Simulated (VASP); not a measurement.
Runs of VASP 6.6.1 on InHg. It takes space group P-6m2 (No. 187, hexagonal). The conventional cell has a = 3.319 Å, b = 3.319 Å, c = 5.021 Å, α = 90.00°, β = 90.00°, γ = 120.00°. In (site symmetry -6m2) is surrounded by 6 Hg at 3.16 Å and 6 In at 3.32 Å. Hg (site symmetry -6m2) has 6 In at 3.16 Å and 6 Hg at 3.32 Å as nearest neighbours. The cell was built by a generator and needn't be a form met in nature.

```csv
task,level,potentials or basis,cell,cutoff (eV),smearing,gap on the mesh (eV),pressure (GPa),relaxed volume (Å³/atom)
single point,PBE,"VASP PAW PBE potentials, release 64 (In_d, Hg)",as given,520,fermi-dirac 0.05 eV,none,5.2,-
relaxation of cell and atoms,PBE+ULG,"VASP PAW PBE potentials, release 54 (In_d, Hg)",relaxed,600,methfessel-paxton 0.2 eV,none,0.0,(a)
relaxation of cell and atoms,PBE,"VASP PAW PBE potentials, release 64 (In_d, Hg)",relaxed,600,methfessel-paxton 0.2 eV,none,0.0,27.20
relaxation of cell and atoms,PBEsol,"VASP PAW PBE potentials, release 64 (In_d, Hg)",relaxed,600,methfessel-paxton 0.2 eV,none,0.0,24.75
```

Alike in all rows: no spin polarisation; k mesh 9 × 9 × 6.

Q: Fill in the values left out.

A: (a) 26.06.

Caveats: atom-pairwise D2, TS and ULG terms overbind metals (some runs); pairwise dispersion overbinds metals, which lowers pressure and volume (some runs); the PAW data sets were made with another functional, which shifts forces and pressure a little (some runs).

A k mesh can miss the band edges, and the runs leave out spin-orbit coupling on Hg, In.

A gap of «none» marks a metal or a gap under the smearing width.

Run times: 4 timed runs behind this (inputs of 2 atoms) took 28 s to 3.5 min of wall time each, on one MPI rank of Intel Xeon 6975P-C (Granite Rapids). For example: PBE single point, 28 s; PBE cell relaxation, 1.9 min; PBEsol cell relaxation, 3.5 min. Launch command of the longest: `mpirun -np 1 vasp_std > vasp.out`. Each time covers all that its run computed. The hosts were shared, so the times are rough.
